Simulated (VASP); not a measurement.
Input of a VASP 6.6.1 run:

POSCAR

```
AlGaAs2
1.0
    2.0066904829      1.1585632905      6.5457005996
   -2.0066904829      1.1585632905      6.5457005996
    0.0000000000     -2.3171265810      6.5457005996
Al Ga As
1 1 2
Direct
    1.0017117515     -0.0038429253      0.0052902551
    0.5053514131      0.4923494079      0.5008749007
    0.3790256351      0.3765364620      0.3680711776
    0.8760943948      0.8853793344      0.8683365925
```

File INCAR.step1:

```
SYSTEM = AlGaAs2
PREC = Accurate
ENCUT = 520
ISMEAR = -1
SIGMA = 0.02
LREAL = .FALSE.
LASPH = .TRUE.
NELM = 100
NBANDS = 21
GGA = PE
ALGO = Normal
EDIFF = 1E-4
LWAVE = .TRUE.
LCHARG = .FALSE.
```

The input INCAR.step2:

```
SYSTEM = AlGaAs2
PREC = Accurate
ENCUT = 520
EDIFF = 1E-7
ISMEAR = -1
SIGMA = 0.02
LREAL = .FALSE.
LASPH = .TRUE.
NELM = 100
ALGO = Normal
ISIF = 2
LWAVE = .FALSE.
LCHARG = .FALSE.
METAGGA = R2SCAN
LMIXTAU = .TRUE.
NBANDS = 21
ISTART = 1
```

KPOINTS

```
Automatic mesh
0
G
  4 4 4
  0 0 0
```

Potentials or basis: VASP PAW PBE potentials, release 64 (Al, Ga_d, As).

The run is started by

```sh
$ cat potpaw_PBE.64/Al/POTCAR potpaw_PBE.64/Ga_d/POTCAR potpaw_PBE.64/As/POTCAR > POTCAR
$ cp INCAR.step1 INCAR
$ mpirun -np 1 vasp_std > vasp.out
$ cp INCAR.step2 INCAR
$ mpirun -np 1 vasp_std > vasp.out
```

Task: Predict the band gap on the k mesh.

Result: 1.21 eV, direct.

Task: Estimate the pressure.

Result: 0.2 GPa.

Task: What does it give for the largest force?

Result: 0.570 eV/Å.

Stress tensor (GPa, compression positive):
```
 1.14 -0.49  0.40
-0.49 -0.30 -0.51
 0.40 -0.51 -0.15
```

Caveat: the k mesh is coarse (spacing up to 0.46 Å⁻¹), so the values aren't converged; the PAW data sets were made with another functional, which shifts forces and pressure a little. r2SCAN opens gaps a little over a GGA but as a rule still falls short of measured ones.

Run time: the r2SCAN single point behind this (4 atoms in its input) took 16 min (wall time) on one MPI rank of AMD EPYC 7R13 (Zen 3). The host was shared, so the time is rough.
